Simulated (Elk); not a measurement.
**A metal with nuclear charge 20.00 (Ca)**

Elk 11.2.3 (with local patches), all-electron APW+lo, PBE, scalar-relativistic bands, R·Kmax = 7.5, lmax = 8, energies extrapolated to zero smearing, Fermi–Dirac smearing of 0.082 eV, spheres of 2.60 bohr, meshes bcc 13×13×13, fcc 12×12×12, hcp 12×12×6; all structures at 39.64 Å³/atom, hcp at c/a = 1.62. For eight real non-magnetic metals such differences agreed with a second LAPW code within 2 meV/atom on the same meshes, but the meshes themselves leave up to 10 meV/atom. N(EF) comes from the interpolated density of states. The volume was set, not relaxed.

(1) Which structure is lowest at this volume?

## Answers

(1) fcc, 6 meV/atom below hcp, too close to call on these meshes:

```csv
structure,"E − E(bcc, no spin) (meV/atom)","N(EF), interpolated DOS (states/eV/atom)"
bcc,0.0,1.34
fcc,-14.4,0.98
hcp,-7.9,1.29
```

Time and hardware: 3 timed runs behind this needed 9.2 to 26 s of wall time each, on one thread of Arm Neoverse V1. Launch command: `OMP_NUM_THREADS=1 elk`. The hosts were shared, so the times are rough.
